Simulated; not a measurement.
This Zr2TiN3 structure is the end of a relaxation. The cell was found from a structure generator's guess, not taken from experiment.

Computed with an electronic-structure code, DFT PBE, scalar-relativistic, plane waves, PAW. Cutoff 420 eV, Γ-centred mesh, Gaussian smearing, no spin polarisation.

```
Zr Ti N
1.0
     5.39947    0.00000    0.00000
    -2.69974    4.67608    0.00000
     0.00000    0.00000    5.38019
Zr Ti N
4 2 6
Direct
  0.66557 0.00000 0.00000
  0.33443 0.33443 0.00000
  0.00000 0.66557 0.00000
  0.00000 0.00000 0.50000
  0.66667 0.33333 0.50000
  0.33333 0.66667 0.50000
  0.65948 0.65948 0.74218
  0.34052 0.00000 0.74218
  0.00000 0.34052 0.74218
  0.65948 0.65948 0.25782
  0.34052 0.00000 0.25782
  0.00000 0.34052 0.25782
```

Formation energies are uncorrected and refer to the elements' standard structures at the same level (N₂ as a molecule).

Q: What space group does it have?

A: P-62m (No. 189). Conventional cell: a = 5.399 Å, c = 5.380 Å. Zr on a site of symmetry m2m is surrounded by 6 N at 2.24–2.29 Å, 8 Zr at 3.11–3.24 Å and 4 Ti at 3.24 Å; Zr on a site of symmetry -62m is surrounded by 6 N at 2.25 Å and 6 Ti at 3.12 Å; Ti is surrounded by 6 N at 2.21 Å, 3 Ti at 3.12 Å and 9 Zr at 3.12–3.24 Å; N has 2 Ti at 2.21 Å and 4 Zr at 2.24–2.29 Å.

Q: What is its formation energy per atom?

A: −1.61 eV/atom. A negative formation energy is needed for stability but isn't enough: competing phases decide.

Q: Is it a metal?

A: Yes, bands cross the Fermi level on the 12×12×8 mesh.

The last run used a 12×12×8 mesh (in the run's order of axes) for its 12-atom cell and Gaussian smearing of 0.10 eV. Symmetry constrained the relaxation, so the result can be a saddle point.

Wall times with 12 atoms in the input, where recorded: PBE single point, 23 s; PBE cell relaxation (2 runs), 84 s to 1.7 min each. They ran on 4 threads of Arm Neoverse V2. Launch command: `dft run input.yaml --threads 4 --pin off --max-ram 8192MiB --backend cpu --events-out ev --progress --plain --runs-dir out`. The times give a sense of scale, and aren't a controlled comparison. The hosts were shared with other jobs. The program was a development build.
